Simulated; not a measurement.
S started on a Si site in diamond Si, 64 atoms, charge +3

All numbers come from an electronic-structure code (PAW, plane waves, no spin–orbit coupling) at the single k point (¼, ¼, ¼) without its symmetry partners. The atoms were relaxed with PBEsol in a fixed cell; other functionals are single points on those atoms unless said otherwise. The valence top and gap of the host come from its small cell on a dense mesh, with the band extrema sought between the mesh points, lined up by the mean potential, PBEsol gap 0.46 eV, r²SCAN gap 0.76 eV. The charge correction uses an assumed dielectric constant of 11.7.

Cell: a = 10.866 Å, b = 10.866 Å, c = 10.866 Å, α = 90.00°, β = 90.00°, γ = 90.00°.

Nearest atoms after relaxation, from the placed atom (for vacancies from the middle of the vacant sites): Si at 2.40 Å, Si at 2.41 Å, Si at 2.42 Å, Si at 2.42 Å.

Chemical potentials μ are those of reference phases of the elements at zero temperature by the same functional (the usual solids, diamond for C, grey Sn, and the molecules H2, N2, O2, F2, Cl2, Br2 and S8).

```
functional  E(defect) − E(host) − Σ nμ + q·E_VBM (eV)  monopole (eV)  alignment (eV)  formation energy at E_F = VBM (eV)  moment (μB)              wall time, shared host
    PBEsol                                       0.46           1.45           -0.21                                1.70          0.7  6.5 s on NVIDIA GB300 (relaxation)
```

(1) Estimate the formation energy and moment that r²SCAN gives on these atoms.

(2) How does the monopole term follow by hand for this cubic cell?

r²SCAN one-electron levels near the gap (the ten most localised at most), from the host's valence top, not corrected for the charge's images:

| level (eV) | spin | filling | atoms sharing it | element of the atom with most weight |
| --- | --- | --- | --- | --- |
| -0.30 | up | 0.99 | 61.1 | spread |
| -0.30 | up | 0.99 | 61.3 | spread |
| -0.29 | down | 0.98 | 60.9 | spread |
| -0.22 | down | 0.03 | 60.8 | spread |
| 0.71 | up | 0.00 | 21.5 | spread |
| 0.71 | down | 0.00 | 21.5 | spread |

The charge may sit partly in a band of the host, at the cell's one k point and not at the band edge; then the formation energy is too high and the charge correction doesn't apply as it stands.

One k point and a cell of this size can leave errors of several tenths of an eV in such numbers.

Answers

(1) 1.64 eV at E_F = VBM (0.38 eV before the monopole term 1.45 eV and the alignment -0.19 eV), moment 1.0 μB.

(2) q²·α·e²/(4πε₀)/(2εL) with the Madelung constant α = 2.837 and e²/4πε₀ = 14.40 eV·Å: 9 × 2.837 × 14.40 / (2 × 11.7 × 10.866) = 1.45 eV.
